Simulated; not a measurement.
Method: DFT PBE, scalar-relativistic, plane waves, PAW. Settings: cutoff 420 eV, Γ-centred meshes spaced at most about 0.3 Å⁻¹, and about 0.25 Å⁻¹ or finer for metals (2π included), Gaussian smearing. No spin polarisation.

All energies are static (0 K, no zero-point motion).

Task: Which of these relaxed structures of Ga₂SnSe₂ is the lowest in energy?
A.

Space group I4/mmm (No. 139). a = 5.199 Å, b = 5.199 Å, c = 8.573 Å, α = 90.00°, β = 90.00°, γ = 90.00°
```json
{"atom": "Ga", "site": "4e", "symmetry": "4mm", "x": "0.0000", "y": "0.0000", "z": "0.3528"}
{"atom": "Sn", "site": "2a", "symmetry": "4/mmm", "x": "0.0000", "y": "0.0000", "z": "0.0000"}
{"atom": "Se", "site": "4d", "symmetry": "-4m2", "x": "0.0000", "y": "0.5000", "z": "0.2500"}
```

B.

Space group P6mm (No. 183). a = 4.624 Å, b = 4.624 Å, c = 8.304 Å, α = 90.00°, β = 90.00°, γ = 120.00°
```
atom  site  symmetry       x       y       z
  Ga    2b       3m. 0.3333  0.6667  0.9649
  Sn    1a       6mm  0.0000  0.0000  0.7614
  Se    1a       6mm  0.0000  0.0000  0.4550
  Se    1a       6mm  0.0000  0.0000  0.1536
```

C.

Space group I4/mmm (No. 139). a = 3.896 Å, b = 3.896 Å, c = 15.636 Å, α = 90.00°, β = 90.00°, γ = 90.00°
| atom | site | symmetry | x | y | z |
| --- | --- | --- | --- | --- | --- |
| Ga | 4d | -4m2 | 0.0000 | 0.5000 | 0.2500 |
| Sn | 2a | 4/mmm | 0.0000 | 0.0000 | 0.0000 |
| Se | 4e | 4mm | 0.0000 | 0.0000 | 0.3988 |

D.

Space group P-3m1 (No. 164). a = 3.758 Å, b = 3.758 Å, c = 11.073 Å, α = 90.00°, β = 90.00°, γ = 120.00°
| atom | site | symmetry | x | y | z |
| --- | --- | --- | --- | --- | --- |
| Ga | 2d | 3m. | 0.3333 | 0.6667 | 0.2033 |
| Sn | 1a | -3m. | 0.0000 | 0.0000 | 0.0000 |
| Se | 2c | 3m. | 0.0000 | 0.0000 | 0.6799 |

Result: D. The next of these, A, lies 109 meV/atom higher. Counting Se atoms around Ga and Sn (those within 1.25 times the shortest such distance or 1.15 times the sum of covalent radii, 1.27 where that leaves under three; a plus sign parts nearer from farther groups; the shortest distance is added where it exceeds 1.18 times the sum of covalent radii): D has Ga 3, Sn 2 from 3.5 Å; A has Ga 4, Sn 8 from 3.4 Å; C has Ga 4 from 3.0 Å, Sn 8 from 3.2 Å; B has Ga 3 from 3.1 Å, Sn 1+1. B holds Se–Se pairs (shortest 2.50 Å) (bonds between like non-metal atoms; other contacts aren't counted). All come from invented guesses. The lowest form computed isn't among them: it has space group P-3m1 (No. 164), 26.1 Å³/atom and lies 21 meV/atom below the best shown.

Weakly bound directions are ill-defined at this level, which has no dispersion term (P-3m1), and this can change margins and order among such cells. Cells relaxed within their symmetry can be saddle points. Some types were kept out of the candidates beforehand, so the set may lack a known form.
